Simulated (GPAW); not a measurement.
MoP in GPAW: convergence with bands over the usual count

MoP:

```xyz
2
Lattice="0.0000 2.4757 2.4757 2.4757 0.0000 2.4757 2.4757 2.4757 0.0000" Properties=species:S:1:pos:R:3 pbc="T T T"
Mo    2.4757    2.4757    2.4757
P     0.0000    0.0000    0.0000
```

The cell was built by a generator and needn't be a form met in nature.

| Property | Result |
| --- | --- |
| Program | GPAW 26.7.0 |
| Task | convergence study |
| Functional | PBE |
| Potentials or basis | GPAW PAW data sets (gpaw-data 1.2.1) |
| Cutoff | 600 eV |
| Basis | pw |
| k mesh | 9 × 9 × 9 |
| Occupations | fermi-dirac, width 0.05 eV |
| Spin | no spin polarisation |

These are the settings of the first run; the series varies bands over the usual count, with any setting tied to it.

Hardware: 1 thread of Arm Neoverse V1, on a shared host.

| bands over the usual count | energy less the tightest run, at zero smearing (meV/atom) | SCF cycles | CPU time (s) | peak memory (GiB) |
| --- | --- | --- | --- | --- |
| 0.72 | 0.00 | 10 | 10 | 0.14 |
| 0.8 | 0.00 | 9 | 11 | 0.14 |
| 0.9 | 0.00 | 9 | 12 | 0.15 |
| 1 | 0.00 | 9 | 13 | 0.15 |
| 1.3 | 0.00 | 9 | 16 | 0.15 |
| 1.7 | 0.00 | 9 | 20 | 0.15 |
| 2.5 | 0.00 | 10 | 28 | 0.16 |

Against the tightest run, the energy stays within 1 meV/atom from 0.72 on. The tightest run that finished is the yardstick and may itself not be fully converged.
